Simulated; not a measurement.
A crystal relaxed with r2SCAN in a PAW code has space group P3m1 (No. 156) and a = 4.489 Å, c = 7.341 Å.

```tsv
atom	site	x	y	z
Se	1c	0.6667	0.3333	0.0030
Te	1b	0.3333	0.6667	0.4967
Xx	1c	0.6667	0.3333	0.6410
Xx	1b	0.3333	0.6667	0.1093
```

r2SCAN gives a direct gap of 0.66 eV at Γ. The HSE06 gap is direct at Γ: 1.04 eV. With PBE the gap is 0.21 eV and direct, at Γ. Meshes: r2SCAN 6×6×4, HSE06 6×6×2, PBE 6×6×4.

Q: Which element is Xx?
A. Mg
B. Cd
C. Hg
D. Zn

A: B. Xx is Cd: Cd2TeSe as one 4-atom ordering (P3m1) on the wurtzite lattice. Se is surrounded by 4 Cd at 2.66–2.71 Å; Te is surrounded by 4 Cd at 2.80–2.84 Å; Cd is surrounded by 1 Se at 2.66 Å and 3 Te at 2.80 Å; Cd is surrounded by 3 Se at 2.71 Å and 1 Te at 2.84 Å.

Note: simulated data, non-magnetic, for a generated structure that need not be the stable one.

No spin-orbit coupling is included; it can move band edges with weight on the heavy atoms by tenths of an eV.

The meshes of the hybrids are coarse, so their gaps aren't converged to the digits shown.

Run times: 6 timed runs behind this (inputs of 4 atoms) took 16 s to 3.4 min of wall time each (median 41 s), on 2 threads of Arm Neoverse V1. Of these: r2SCAN single point, 16 s; HSE06 single point, 2.9 min. Each time covers all that its run computed. The hosts were shared, so the times are rough. The program was a development build.
